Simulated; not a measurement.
## AlB3As4: rattling a relaxed structure

The structure comes from a generated guess, relaxed at this level; another structure or a mixture of phases may lie lower.

All numbers below come from DFT PBE, scalar-relativistic, plane waves, PAW. Settings: cutoff 420 eV, Γ-centred mesh 10×10×4 on the computed 8-atom cell, Gaussian smearing of 0.02 eV; no spin polarisation.

The cell below (8 atoms, space group P-4m2 (No. 115)) is relaxed within its symmetry.

```
Al B As
1.0
     3.52943    0.00000    0.00000
     0.00000    3.52943    0.00000
     0.00000    0.00000   10.31182
Al B As
1 3 4
Cartesian
  1.7647 1.7647 5.1559
  0.0000 0.0000 7.9489
  1.7647 1.7647 0.0000
  0.0000 0.0000 2.3629
  1.7647 0.0000 9.1306
  0.0000 1.7647 1.1812
  1.7647 0.0000 3.5327
  0.0000 1.7647 6.7791
```

For the test it was strained at random (σ = 1.5 % a component), the atoms were moved at random (σ = 0.10 Å), and all was relaxed again on a coarse 4×4×2 mesh (in the run’s order of axes) with 0.10 eV smearing, with no symmetry imposed.

Q: Is the structure stable against such a distortion?

A: It returns, within 1 meV/atom of the unmoved cell on that mesh and with the same symmetry when read at 0.1 Å. So it is stable against the distortions that fit this cell and that this random move excites. Modes that don't fit the cell aren't tested.

Wall times with 8 atoms in the input, where recorded: PBE single point, 11 s; PBE cell relaxation (2 runs), 2.1 to 4.4 min each. They ran on one thread of Intel Xeon at 2.5 GHz (Skylake/Cascade Lake). The times give a sense of scale, and aren't a controlled comparison. The hosts were shared, and the program was a development build.
